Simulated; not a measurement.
# B chain started as a zigzag: period, moment and channels by functional, part 3 of 4

Wanted: the relaxed geometry and the open channels of the B chain started as a zigzag, by several methods.

DFT PBE, plane waves, PAW; relaxation of a chain's period (the session's first sound run).

So far, conductance of the lead as this run defines it (G₀): step 3 (bands of the perfect wire, level PBE, cutoff 420 eV) 2.00; step 5 (LDA, another cell) 2.00.

### 6. The relaxed wire

This step: DFT PBEsol, plane waves, PAW; relaxation of a chain's period.

The relaxation is repeated under another functional. PBEsol weakens PBE's gradient terms and usually lands between LDA and PBE.

Contents of input.yaml:

```yaml
crystal:
  lattice:
    - [9.0, 0.0, 0.0]
    - [0.0, 7.5, 0.0]
    - [0.0, 0.0, 2.8183687164]
  atoms:
    - { symbol: B, position: [0.458373521, 0.5, 0.0], spin: 0.3 }
    - { symbol: B, position: [0.541626479, 0.5, 0.5], spin: 0.3 }
magnetization:
  spin_polarized: true
kpoints:
  mp_grid: { grid: [1, 1, 29] }
scf:
  occupations: { method: fermi_dirac, width: 0.05 }
hamiltonian:
  xc: pbesol
relax:
  cell: { fix: [a, b, alpha, beta, gamma] }
  max_steps: 60
```

The run is started by

```
dft run input.yaml --threads 4 --pin off --max-ram 8192MiB --backend cpu --events-out ev --progress --plain --runs-dir out
```

Numbers of over 12 decimals in the logs are rounded to 6 here.

The log of the run:

```text
[...]
Crystal: 2 atoms, lattice volume = 190.240 Å³
Basis set: ecut = 420 eV, 3743 PW (Γ), exchange–correlation on 128×108×40 points (8 copies of the dense FFT grid, shifted against one another)
Bands: 8, of which v1, the nominal top of the filled ones, is band 3 counted from 1 (2 counted from 0)
Symmetry: 8 space group operations
[...]
0.000000       0.000000       0.046909
  P = ⅓ Tr σ = 0.0341 GPa (0.341 kbar)
--- Relaxed structure (7 steps of the walk, 7 accepted, 1 SCFs on fresh bases) ---
[...]
cell:  # Å, volume = 209.0685 Å³
    - [9.0, 0.0, 0.0]
    - [0.0, 7.5, 0.0]
    - [0.0, 0.0, 3.097310]
  atoms:
    - { symbol: B, position: [0.500000, 0.500000, 0.0] }
    - { symbol: B, position: [0.500000, 0.500000, 0.500000] }
[key lines of the parts left out:]
SCF converged after 5 iterations
Magnetization: -0.0000 μB (3.0000 up, 3.0000 down)
Free energy (F): -301.509073 eV
Fermi energy:    -4.800236 eV
```

Elapsed: 8.4 s, on 4 threads of Arm Neoverse V2, shared host; peak memory 0.42 GiB.

The steps of the relaxation:

```
step  energy less that of the first step (eV)  largest force component (eV/Å)  pressure (GPa)  volume (Å³)
   1                                   0.0000                          2.7566           -0.17       190.24
   2                                  -0.7213                          2.9420           -0.03       199.51
   3                                  -1.2841                          1.7197           -0.47       208.79
   4                                  -1.5275                          0.2811           -0.37       211.18
   5                                  -1.5338                          0.0519            0.43       206.81
   6                                  -1.5425                          0.0004            0.04       208.92
   7                                  -1.5425                          0.0000            0.01       209.07
  8*                                  -1.5469                          0.0000            0.03       209.07
```

Relaxation steps marked * repeat the geometry before them on a plane-wave basis chosen anew for their cell, so energy and pressure can jump there.

The run keeps the 8 symmetry operations that it works with, so distortions that break them were not tested.

```
cell as run  before  after  change
      c (Å)   2.818  3.097  +9.9 %
```

The atoms that moved most (Å, along periodic axes as changes of fractional coordinates times the final cell, across vacuum about the mean position):

```
atom      dx     dy     dz  length
  B1   0.375  0.000  0.000   0.375
  B2  -0.375  0.000  0.000   0.375
```

The relaxed structure:

```xyz
2
Lattice="9.0000 0.0000 0.0000 0.0000 7.5000 0.0000 0.0000 0.0000 3.0973" Properties=species:S:1:pos:R:3
B     4.5000    3.7500    0.0000
B     4.5000    3.7500    1.5487
```

The cell's length comes to 3.097 Å, -0.0 % against the first run, with no moment. The two atoms stand evenly on a line, so the true period is half of it.

### 7. The perfect wire, level PBEsol, cutoff 420 eV

This step: DFT PBEsol, plane waves, PAW; channels and complex bands of a perfect chain.

The channels are counted again under PBEsol, at the period that it gave.

Contents of input.yaml:

```yaml
crystal:
  lattice:
    - [9.0, 0.0, 0.0]
    - [0.0, 7.5, 0.0]
    - [0.0, 0.0, 3.0973103966]
  atoms:
    - { symbol: B, position: [0.499999996, 0.5, 0.0] }
    - { symbol: B, position: [0.500000004, 0.5, 0.5] }
kpoints:
  mp_grid: { grid: [1, 1, 26] }
  band_path: { path: ["Γ", Z], npoints: 60 }
scf:
  occupations: { method: fermi_dirac, width: 0.05 }
hamiltonian:
  xc: pbesol
output:
  transmission:
    e_range: [-2, 2]
    de: 0.035
    kmesh: [1, 1]
    reduced_basis: true
    leads: [[0, 0]]
  dos: { projected: true, e_range: [-6, 4] }
```

The log of the run:

```text
[...]
Crystal: 2 atoms, lattice volume = 209.068 Å³
Basis set: ecut = 420 eV, 4093 PW (Γ)
Bands: 7, of which v1, the nominal top of the filled ones, is band 3 counted from 1 (2 counted from 0)
Symmetry: 16 space group operations
[...]
k-points: 14 of 26
[...]
Fermi energy:    -4.783428 eV
[...]
--- Band table (eV; the first three rows and the last of 14) ---
[...]
--- Transmission ---
  basis      : 595 plane waves across, 4 finite elements along
  points     : 1, standing for a mesh of 1 x 1
[...]
crystal 0  : B2, at the sites [0, 0], period 3.0973 Å: whole cells are its period
[...]
filled         : 5.3 meV over the level at which it is neutral
    channels       : 2.000000e0 a spin
[...]
[key lines of the parts left out:]
SCF converged after 6 iterations
Free energy (F): -301.510009 eV
```

Elapsed: 6.5 s, on 4 threads; peak memory 0.43 GiB.

The open channels of the lead, one spin by energy, zero at the Fermi level:

```
energy (eV)  open channels of the lead, one spin
     -0.985                                    0
     -0.810                                    2
     -0.600                                    2
     -0.390                                    2
     -0.215                                    2
     -0.005                                    2
      0.205                                    2
      0.415                                    2
      0.590                                    2
      0.800                                    2
      1.010                                    2
      1.185                                    2
      1.395                                    2
      1.605                                    2
      1.815                                    2
```

At the computed energy nearest the Fermi level there are 2 channels a spin, and the thermal average gives 2.00 G₀.

### 8. The relaxed wire, cutoff 500 eV

This step: DFT r2SCAN, plane waves, PAW; relaxation of a chain's period.

The relaxation is repeated under another functional. r2SCAN also reads the kinetic-energy density; it often gives larger moments and wider gaps than PBE, at a higher cost. Against the first PBE run of this kind, the cutoff is 500 eV against 420.

Contents of input.yaml:

```yaml
crystal:
  lattice:
    - [9.0, 0.0, 0.0]
    - [0.0, 7.5, 0.0]
    - [0.0, 0.0, 2.8183687164]
  atoms:
    - { symbol: B, position: [0.458373521, 0.5, 0.0], spin: 0.3 }
    - { symbol: B, position: [0.541626479, 0.5, 0.5], spin: 0.3 }
magnetization:
  spin_polarized: true
kpoints:
  mp_grid: { grid: [1, 1, 29] }
scf:
  occupations: { method: fermi_dirac, width: 0.05 }
hamiltonian:
  xc: r2scan
relax:
  cell: { fix: [a, b, alpha, beta, gamma] }
  max_steps: 60
```

The log of the run:

```text
[...]
Crystal: 2 atoms, lattice volume = 190.240 Å³
Basis set: ecut = 500 eV, 4825 PW (Γ), exchange–correlation on 288×240×96 points (64 copies of the dense FFT grid, shifted against one another)
Bands: 8, of which v1, the nominal top of the filled ones, is band 3 counted from 1 (2 counted from 0)
Symmetry: 8 space group operations
[...]
0.000000       0.045383       0.000000
        0.000000       0.000000       0.011590
  P = ⅓ Tr σ = 0.0216 GPa (0.216 kbar)
--- Relaxed structure (6 steps of the walk, 6 accepted, 1 SCFs on fresh bases) ---
[...]
cell:  # Å, volume = 208.4194 Å³
    - [9.0, 0.0, 0.0]
    - [0.0, 7.5, 0.0]
    - [0.0, 0.0, 3.087695]
  atoms:
    - { symbol: B, position: [0.499994, 0.5, 0.0] }
    - { symbol: B, position: [0.500006, 0.5, 0.500000] }
[key lines of the parts left out:]
SCF converged after 6 iterations
Magnetization: -0.0000 μB (3.0000 up, 3.0000 down)
Free energy (F): -309.615441 eV
Fermi energy:    -4.839838 eV
```

The job ended after 32 s (4 threads; peak memory 0.86 GiB).

The steps of the relaxation:

```
step  energy less that of the first step (eV)  largest force component (eV/Å)  pressure (GPa)  volume (Å³)
   1                                   0.0000                          3.1331           -0.16       190.24
   2                                  -0.8410                          3.0720           -0.01       199.49
   3                                  -1.5191                          0.5831            1.50       200.42
   4                                  -1.6781                          0.0993           -0.21       209.70
   5                                  -1.6817                          0.0138            0.03       208.36
   6                                  -1.6817                          0.0006            0.02       208.42
  7*                                  -1.6821                          0.0006            0.02       208.42
```

Relaxation steps marked * repeat the geometry before them on a plane-wave basis chosen anew for their cell, so energy and pressure can jump there.

Forces are held to the 8 operations that the run works with; a distortion that breaks them can't arise in this run.

```
cell as run  before  after  change
      c (Å)   2.818  3.088  +9.6 %
```

The atoms that moved most (Å, along periodic axes as changes of fractional coordinates times the final cell, across vacuum about the mean position):

```
atom      dx     dy     dz  length
  B1   0.375  0.000  0.000   0.375
  B2  -0.375  0.000  0.000   0.375
```

The relaxed structure:

```cif
data_structure
_symmetry_space_group_name_H-M 'P 1'
_symmetry_Int_Tables_number 1
_cell_length_a 9.0000
_cell_length_b 7.5000
_cell_length_c 3.0877
_cell_angle_alpha 90.000
_cell_angle_beta 90.000
_cell_angle_gamma 90.000
_cell_volume 208.42
loop_
_atom_site_label
_atom_site_type_symbol
_atom_site_fract_x
_atom_site_fract_y
_atom_site_fract_z
_atom_site_occupancy
B1 B 0.49999 0.50000 0.00000 1
B2 B 0.50001 0.50000 0.50000 1
```

The cell's length comes to 3.088 Å, -0.4 % against the first run, with no moment. The two atoms stand evenly on a line, so the true period is half of it.

### 9. The perfect wire, level r2SCAN, cutoff 500 eV

This step: DFT r2SCAN, plane waves, PAW; channels and complex bands of a perfect chain.

The channels are counted again under r2SCAN, at the period that it gave. Its window is narrower, to save time.

Contents of input.yaml:

```yaml
crystal:
  lattice:
    - [9.0, 0.0, 0.0]
    - [0.0, 7.5, 0.0]
    - [0.0, 0.0, 3.0876945706]
  atoms:
    - { symbol: B, position: [0.499993512, 0.5, 0.0] }
    - { symbol: B, position: [0.500006488, 0.5, 0.5] }
kpoints:
  mp_grid: { grid: [1, 1, 26] }
  band_path: { path: ["Γ", Z], npoints: 60 }
scf:
  occupations: { method: fermi_dirac, width: 0.05 }
hamiltonian:
  xc: r2scan
output:
  transmission:
    e_range: [-0.7, 0.7]
    de: 0.035
    kmesh: [1, 1]
    reduced_basis: true
    leads: [[0, 0]]
  dos: { projected: true, e_range: [-6, 4] }
```

The log of the run:

```text
[...]
Crystal: 2 atoms, lattice volume = 208.419 Å³
Basis set: ecut = 500 eV, 5309 PW (Γ), exchange–correlation on 288×240×96 points (64 copies of the dense FFT grid, shifted against one another)
Bands: 7, of which v1, the nominal top of the filled ones, is band 3 counted from 1 (2 counted from 0)
Symmetry: 16 space group operations
[...]
k-points: 14 of 26
[...]
Fermi energy:    -4.818079 eV
[...]
--- Band table (eV; the first three rows and the last of 14) ---
[...]
--- Transmission ---
  basis      : 711 plane waves across, 5 finite elements along
  points     : 1, standing for a mesh of 1 x 1
[...]
crystal 0  : B2, at the sites [0, 0], period 3.0877 Å: whole cells are its period
[...]
filled         : 5.5 meV over the level at which it is neutral
    channels       : 2.000000e0 a spin
[...]
[key lines of the parts left out:]
SCF converged after 6 iterations
Free energy (F): -309.616719 eV
```

Run time: 11 s. Hardware: 4 threads; peak memory 0.82 GiB.

At the computed energy nearest the Fermi level there are 2 channels a spin, and the thermal average gives 2.00 G₀.

### 10. The series together

Times are for 4 threads of Arm Neoverse V2, shared host. The series side by side:

```
no.   level  conductance of the lead as this run defines it (G₀)   time  memory (GiB)
  1     PBE                                                2.000  6.6 s          0.43
  2     LDA                                                2.000  6.4 s          0.43
  3  PBEsol                                                2.000  6.5 s          0.43
  4  r2SCAN                                                2.000   11 s          0.82
```

### 11. The relaxed wire, cutoff 1034.03 eV

This step: DFT PBE, plane waves, norm-conserving; relaxation of a chain's period.

The same functional on other atomic datasets tests how far the result hangs on the treatment of the cores. Against the first PBE run of this kind, the cutoff is 1034.03 eV against 420.

Contents of input.yaml:

```yaml
crystal:
  lattice:
    - [9.0, 0.0, 0.0]
    - [0.0, 7.5, 0.0]
    - [0.0, 0.0, 2.8183687164]
  atoms:
    - { symbol: B, position: [0.458373521, 0.5, 0.0], spin: 0.3 }
    - { symbol: B, position: [0.541626479, 0.5, 0.5], spin: 0.3 }
magnetization:
  spin_polarized: true
kpoints:
  mp_grid: { grid: [1, 1, 29] }
scf:
  occupations: { method: fermi_dirac, width: 0.05 }
hamiltonian:
  xc: pbe
  pseudopotentials: { kind: nc, accuracy: standard }
relax:
  cell: { fix: [a, b, alpha, beta, gamma] }
  max_steps: 60
```

The log of the run:

```text
[...]
Crystal: 2 atoms, lattice volume = 190.240 Å³
Basis set: ecut = 1034.032677 eV, 14355 PW (Γ), exchange–correlation on 192×160×60 points (8 copies of the dense FFT grid, shifted against one another)
Bands: 8, of which v1, the nominal top of the filled ones, is band 3 counted from 1 (2 counted from 0)
Symmetry: 8 space group operations
[...]
0.000000       0.050089       0.000000
        0.000000       0.000000       0.042486
  P = ⅓ Tr σ = 0.0338 GPa (0.338 kbar)
--- Relaxed structure (6 steps of the walk, 6 accepted, 1 SCFs on fresh bases) ---
[...]
cell:  # Å, volume = 208.9159 Å³
    - [9.0, 0.0, 0.0]
    - [0.0, 7.5, 0.0]
    - [0.0, 0.0, 3.095050]
  atoms:
    - { symbol: B, position: [0.499998, 0.5, 0.0] }
    - { symbol: B, position: [0.500002, 0.5, 0.500000] }
[key lines of the parts left out:]
SCF converged after 5 iterations
Magnetization: -0.0000 μB (3.0000 up, 3.0000 down)
Free energy (F): -156.712998 eV
Fermi energy:    -4.765820 eV
```

Elapsed: 22 s, on 4 threads; peak memory 0.79 GiB; 84 s of CPU time.

The cell's length comes to 3.095 Å, -0.1 % against the first run, with no moment. The two atoms stand evenly on a line, so the true period is half of it.

### 12. The relaxed wire

This step: DFT PBE, plane waves, PAW; relaxation of a chain's period.

No moment formed, so a run without spin should agree; this checks it and saves time.

input.yaml, the sections that differ from step 11:

```yaml
crystal:
  lattice:
    - [9.0, 0.0, 0.0]
    - [0.0, 7.5, 0.0]
    - [0.0, 0.0, 2.8183687164]
  atoms:
    - { symbol: B, position: [0.458373521, 0.5, 0.0] }
    - { symbol: B, position: [0.541626479, 0.5, 0.5] }
hamiltonian:
  xc: pbe
# kpoints, scf, relax: as in step 11
# magnetization: removed
```

The log of the run:

```text
[...]
Crystal: 2 atoms, lattice volume = 190.240 Å³
Basis set: ecut = 420 eV, 3743 PW (Γ), exchange–correlation on 128×108×40 points (8 copies of the dense FFT grid, shifted against one another)
Bands: 7, of which v1, the nominal top of the filled ones, is band 3 counted from 1 (2 counted from 0)
Symmetry: 8 space group operations
[...]
k-points: 15 of 29
[...]
0.009028       0.000000       0.000000
        0.000000       0.048952       0.000000
        0.000000       0.000000       0.045198
  P = ⅓ Tr σ = 0.0344 GPa (0.344 kbar)
--- Relaxed structure (7 steps of the walk, 7 accepted, 1 SCFs on fresh bases) ---
[...]
cell:  # Å, volume = 209.0803 Å³
    - [9.0, 0.0, 0.0]
    - [0.0, 7.5, 0.0]
    - [0.0, 0.0, 3.097486]
  atoms:
    - { symbol: B, position: [0.500000, 0.5, 0.0] }
    - { symbol: B, position: [0.500000, 0.5, 0.5] }
[key lines of the parts left out:]
SCF converged after 4 iterations
Free energy (F): -308.481981 eV
Fermi energy:    -4.763179 eV
```

It took 3 s on 4 threads; peak memory 0.38 GiB.

The cell's length comes to 3.097 Å, -0.0 % against the first run, with spin left out. The two atoms stand evenly on a line, so the true period is half of it.

### 13. The series together

Times are for 4 threads of Arm Neoverse V2, shared host. Results by setting:

```
no.          level  cell length along the wire (Å)   time  memory (GiB)
  1            PBE                           3.099  9.6 s          0.41
  2            LDA                           3.079  6.7 s          0.38
  3         PBEsol                           3.097  8.4 s          0.42
  4         r2SCAN                           3.088   32 s          0.86
  5  PBE, NC files                           3.095   22 s          0.79
  6   PBE, no spin                           3.097    3 s          0.38
```

(Continued in part 4 of 4.)

[Logs are printed without paths, hosts, clocks, repeated set-up lines and the standing remarks that a program may print on its own settings, such as how far it seeks lower states.]

[Hosts, paths, dates, database ids (printed as entryN), source tags and the programs' standing remarks are cut or masked in the printed files.]
